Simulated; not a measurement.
A single-point calculation of MgF2 in the fluorite structure with the program, at the level HSE06. The cell was relaxed with r2SCAN and then strained (uniaxial +1.02 % along z, other directions held), with the atoms relaxed again with r2SCAN; k points keep the names of the unstrained zone.

```yaml
crystal:
  lattice:
    - [0.0, 2.4613375095, 2.4864431521]
    - [2.4613375095, 0.0, 2.4864431521]
    - [2.4613375095, 2.4613375095, 0.0]
  atoms:
    - { symbol: Mg, position: [0.0, 0.0, 0.0] }
    - { symbol: F, position: [0.25, 0.25, 0.25] }
    - { symbol: F, position: [0.75, 0.75, 0.75] }
kpoints:
  mp_grid: { grid: [6, 6, 6] }
  band_path:
    path:
      - [0.0, 0.0, 0.0]
      - [0.5, 0.0, 0.5]
      - [0.625, 0.25, 0.625]
      - [0.375, 0.375, 0.75]
      - [0.5, 0.5, 0.5]
      - [0.5, 0.25, 0.75]
      - [0.0, 0.5, 0.5]
    npoints: 1
hamiltonian:
  xc: hse06
scf:
  occupations: { method: fixed }
  n_extra_bands: 4
output:
  forces: true
  stress: true
  eigenvalues: true
  write_density: true
  write_potential: true
  elf: true
  volumetric_format: npy
```

In the abridged output below, numbers in square brackets stand for lines, or ends of lines, that were taken out.
```
Functional definition: HSE06
Crystal: 3 atoms, lattice volume = 30.127 Å³
Basis set: ecut = 420 eV, 577 PW (Γ)
Bands: 16, of which v1, the nominal top of the filled ones, is band 12 counted from 1 (11 counted from 0)
Symmetry: 16 space group operations
Space group: I4/mmm (ITA 139)
k-points: 30 of 216
Exchange kernel: α = 0.2500, screened, ω = 0.2079 Å⁻¹, Wigner–Seitz truncation, v(0) = 1045.1993 eV·Å³, q-mesh 6×6×6
hybrid outer 1: dexx = +5.789e-3 eV, tail = 4.34e-5 eV
hybrid outer 2: dexx = +2.333e-7 eV, tail = 3.89e-8 eV, Δε = 2.42e-3 eV
hybrid SCF converged: 2 outer / 9 inner (+2 warm-up)
Free energy (F): -3545.138922 eV
[1]
--- Per-component energies (eV) ---
  E_band       = -450.778339
  E_kinetic    = 498.161652
  E_local      = -2470.714572
  E_nonlocal   = 238.492127
  E_hartree    = 880.919961
  E_xc         = -152.991137
  E_vxc        = -194.665264
  E_exx        = -105.396870
  E_paw        = -627.287447
  E_vpaw       = -73.106184
  E_ewald      = -1806.231474
  E_core_change = -0.095277
--- Stress (GPa, compression-positive) ---
        0.578827       0.000000       0.000000
        0.000000       0.578827       0.000000
        0.000000       0.000000      -2.101235
  P = ⅓ Tr σ = -0.3145 GPa (-3.145 kbar)
--- Band table (eV; the first three rows and the last of 30) ---
[2]
```

The rows of the band table are 0: (0, 0, 0) = Γ, 1: (0, 0, 1/6), 2: (0, 0, 1/3), 29: (-1/2, -1/2, 0) = X.

Problem. What stood in the gaps? They hold the Fermi energy and the band table.

Solution.
```
[1]
Fermi energy:    2.452015 eV
[2]
  k-point 0: bands = […, -0.4512, -0.4512, -0.3959, 1.6514, 1.7673, 1.7673, 11.0543, 19.7900, 19.7900, 19.8008]
  k-point 1: bands = […, -0.4262, -0.3505, -0.3178, 1.2416, 1.4954, 1.5559, 11.9923, 18.9866, 20.2710, 20.2773]
  k-point 2: bands = […, -0.3804, -0.0471, -0.0414, 0.4015, 0.9891, 1.0383, 14.0856, 17.7840, 21.5114, 21.5241]
  k-point 29: bands = […, -2.3895, -1.1445, -1.1445, 2.0759, 2.0759, 2.3786, 16.1253, 17.3582, 18.0666, 22.9170]
```
Only the leading digits can be foreseen; the rest is this run's record.

HSE06 gives an indirect gap of 8.60 eV, from X to Γ; the least direct gap is 9.29 eV at Γ. Edges are sought over the mesh and the listed points. The mean pressure at these positions is -0.3 GPa, compression counted positive. The stress of a hybrid is loosely converged here.

Command: `dft run input.yaml --threads 4 --pin off --max-ram 3686MiB --backend cpu --events-out ev --progress --plain --runs-dir out`. It took 9.7 s on 4 threads of Intel(R) Xeon(R) 6975P-C (Granite Rapids), with other jobs on the host, load about 0.5 per core; peak host memory 0.83 GiB.

Spin-unpolarised throughout. Whether this structure exists isn't addressed.

The meshes of the hybrids are coarse, so their gaps aren't converged to the digits shown.
